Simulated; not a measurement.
# LuSe (rocksalt): other levels of theory at one geometry

One table from this session's results is given with a row withheld; the runs are named, their logs left out.

Method: DFT at several levels, plane waves, PAW.

3 further runs of the same task are left out: 1 that didn't finish, 2 set aside as unsound or not needed.

## Starting point

It takes space group Fm-3m (No. 225, cubic). Conventional cell: a = 5.638 Å, b = 5.638 Å, c = 5.638 Å, α = 90.00°, β = 90.00°, γ = 90.00°. Lu (site symmetry m-3m) has 6 Se at 2.82 Å as nearest neighbours. Se (site symmetry m-3m) is surrounded by 6 Lu at 2.82 Å.

Coordinates:

```
CELL_PARAMETERS angstrom
0.00000 2.81920 2.81920
2.81920 0.00000 2.81920
2.81920 2.81920 0.00000
ATOMIC_POSITIONS crystal
Lu 0.50000 0.50000 0.50000
Se 0.00000 0.00000 0.00000
```

An earlier run at PBE left this cell at 22.407 Å³/atom and 0.03 GPa (10×10×10 mesh), a metal on this mesh.

Levels to run: PBE+SOC; r²SCAN; PBEsol; LDA. Hardware: 2 threads of Arm Neoverse N1, shared host.

Set-up of the first run:

input.yaml reads:

```yaml
crystal:
  lattice:
    - [0.0, 2.8191986924, 2.8191986924]
    - [2.8191986924, 0.0, 2.8191986924]
    - [2.8191986924, 2.8191986924, 0.0]
  atoms:
    - { symbol: Lu, position: [0.5, 0.5, 0.5] }
    - { symbol: Se, position: [0.0, 0.0, 0.0] }
basis:
  ecutwfc: 420
  ecutrho_ratio: 4
kpoints:
  mp_grid: { grid: [10, 10, 10] }
hamiltonian:
  xc: pbe
scf:
  occupations: { method: gaussian, width: 0.05 }
output:
  forces: true
  stress: true
  eigenvalues: true
  populations: true
  hubbard: { sites: [{ species: Lu, l: f }] }
  dos: { projected: true, de: 0.02 }
  write_density: true
  write_potential: true
  elf: true
  volumetric_format: npy
magnetization:
  noncollinear: true
  spin_orbit: true
```

Command:

```sh
$ dft run input.yaml --threads 2 --pin off --max-ram 3072MiB --backend cpu --events-out ev --progress --plain --runs-dir out
```

Among the steps run: PBE+SOC; r²SCAN; PBEsol; LDA.

One table of the session follows, with a row left open; its other results are not shown here.

| level | pressure (GPa) |
| --- | --- |
| PBE | 0.0 |
| LDA | -6.6 |
| PBEsol | -3.9 |
| PBE+SOC | ? |
| r²SCAN | -1.5 |

Q: Estimate the row for PBE+SOC from the others.

As computed: pressure (GPa): -0.2. In the column «pressure (GPa)» it lies between r²SCAN (-1.5) and PBE (0.0).

The pressure runs from -6.6 GPa (LDA) to 0.0 GPa (PBE); a negative pressure means that level wants a smaller cell, a positive one a larger cell. Total energies of different levels have different zeros and can't be compared.

Wall time of the runs with 2 atoms in the input: LDA single point, 4.1 s; PBEsol single point, 5.1 s; r2SCAN single point, 10 s; PBE single point, 22 s; PBE single point with spin-orbit coupling, 34 s. They ran on 2 threads of Arm Neoverse N1. This isn't a like-for-like benchmark. The machines were shared, and the program was a development build.
